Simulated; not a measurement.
**Energy, volume and coordination in BeCd3S4**

Method: DFT PBE, scalar-relativistic, plane waves, PAW. All cells share a 420 eV cutoff and Γ-centred k meshes spaced at most about 0.3 Å⁻¹ (2π included). No spin polarisation.

All energies are static (0 K, no zero-point motion). Rows are sorted by volume; energies count from the lowest form computed. Coordination counts S atoms around Be and Cd (those within 1.25 times the shortest such distance or 1.15 times the sum of covalent radii).

```tsv
row	form	source	atoms	coordination	V (Å³/atom)	gap on mesh (eV)	ΔE (meV/atom)
1	I-42m	invented	8	Be 4, Cd 4	22.5	1.62	7
2	Pmn2_1	invented	16	Be 4, Cd 4	22.5	1.66	0
3	P-43m	invented	8	Be 4, Cd 4	22.6	1.64	26
4	P-4m2	invented	8	Be 4, Cd 4	22.7	1.42	?
5	P-43m	invented	8	Be 4, Cd 4	29.8	1.51	124
```

The cell of row 4:

```
Be Cd S
1.0
     3.93407    0.00000    0.00000
     0.00000    3.93407    0.00000
     0.00000    0.00000   11.72800
Be Cd S
1 3 4
Direct
  0.00000 0.00000 0.00000
  0.00000 0.00000 0.50000
  0.50000 0.50000 0.22671
  0.50000 0.50000 0.77329
  0.00000 0.50000 0.08894
  0.50000 0.00000 0.91106
  0.00000 0.50000 0.63664
  0.50000 0.00000 0.36336
```

Task: How far above the lowest form does the open row lie?

Result: 54 meV/atom, which puts it above row 3 and below row 5. Counting S atoms around Be and Cd, row 4 and the lowest form (row 2) both have Be 4, Cd 4.

An observed structure of this formula, if there is one, may be missing.

Kohn–Sham gaps at this level usually fall short of measured ones. Cells relaxed within their symmetry can be saddle points. Some types were kept out of the candidates beforehand, so the set may lack a known form.
